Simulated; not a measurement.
**MgZnO2: the band gap up the ladder of functionals**

An exercise on one series of results from a longer session: the logs are not shown, and one member is left open.

The runs shown are made with an electronic-structure code. PAW datasets, plane waves. Simulation only: spin-unpolarised, and no claim that this is the phase found in nature.

## Starting point

The cell was relaxed beforehand with r2SCAN.

Space group P-4m2 (No. 115), tetragonal; conventional cell a = 3.240 Å, c = 4.496 Å, 11.80 Å³ an atom. Near Mg stand 4 O at 1.96 Å; near O stand 2 Mg at 1.96 Å and 2 Zn at 1.98 Å; near Zn stand 4 O at 1.98 Å.

Structure file:

```
Mg O Zn
1.0
     3.24023    0.00000    0.00000
     0.00000    3.24023    0.00000
     0.00000    0.00000    4.49646
Mg O Zn
1 2 1
Direct
  0.00000 0.00000 0.00000
  0.00000 0.50000 0.24697
  0.50000 0.00000 0.75303
  0.50000 0.50000 0.50000
```

Set-up of the first run:

input.yaml reads:

```yaml
crystal:
  lattice:
    - [3.2402285734, 0.0, 0.0]
    - [0.0, 3.2402285734, 0.0]
    - [0.0, 0.0, 4.4964554764]
  atoms:
    - { symbol: Mg, position: [0.0, 0.0, 0.0] }
    - { symbol: O, position: [0.0, 0.5, 0.2469693232] }
    - { symbol: Zn, position: [0.5, 0.5, 0.5] }
    - { symbol: O, position: [0.5, 0.0, 0.7530306768] }
kpoints:
  mp_grid: { grid: [8, 8, 6] }
  band_path:
    path:
      - [[0.0, 0.0, 0.0], [-5.112049544908e-51, 0.5, 1.77426378709e-68], [0.5, 0.5, 2.217824577516e-34], [0.0, 0.0, 0.0], [4.65472934688e-51, -1.264709869929e-84, 0.5], [-2.151410098444e-51, 0.5, 0.5], [0.5, 0.5, 0.5], [4.65472934688e-51, -1.264709869929e-84, 0.5]]
      - [[-5.112049544908e-51, 0.5, 1.77426378709e-68], [-2.151410098444e-51, 0.5, 0.5]]
      - [[0.5, 0.5, 2.217824577516e-34], [0.5, 0.5, 0.5]]
    npoints: 10
hamiltonian:
  xc: pbe
scf:
  occupations: { method: fermi_dirac, width: 0.02 }
  n_extra_bands: 5
output:
  forces: true
  stress: true
  eigenvalues: true
```

Command:

```bash
$ dft run input.yaml --threads 2 --pin off --max-ram 2211MiB --backend cpu --events-out ev --progress --plain --runs-dir out
```

Steps of the session up to this table: PBE bands along the symmetry lines; r2SCAN at the same geometry; HSE06; Single point with PBE0.

One table of the session follows, with a row left open; its other results are not shown here.

| level | gap (eV) |
| --- | --- |
| PBE | 2.00 |
| r2SCAN | ? |
| HSE06 | 3.70 |
| PBE0 | 4.40 |

Estimate the missing values for r2SCAN.

**Answer.** gap (eV): 2.52. In the column «gap (eV)» it lies between PBE (2.00) and HSE06 (3.70).

Meshes: PBE 8×8×6, r2SCAN 8×8×6, HSE06 6×6×4, PBE0 6×6×4

PBE reaches 54 % of the HSE06 value, and r2SCAN 68 %. PBE0 lies 0.70 eV above HSE06, which differs from it by screening the long-range exchange.

Caveats from the session: Warnings in the runs' records: stress scf threshold loose, stress exchange threshold loose.

Wall time of the runs with 4 atoms in the input: PBE band structure, 6.6 s; r2SCAN single point, 12 s; PBE0 single point, 2.1 min; HSE06 single point, 2.1 min. They ran on 2 threads of Intel Xeon Platinum 8259CL (Skylake/Cascade Lake). The times give a sense of scale, and aren't a controlled comparison. The hosts were shared, so the times are rough. The program was a development build.
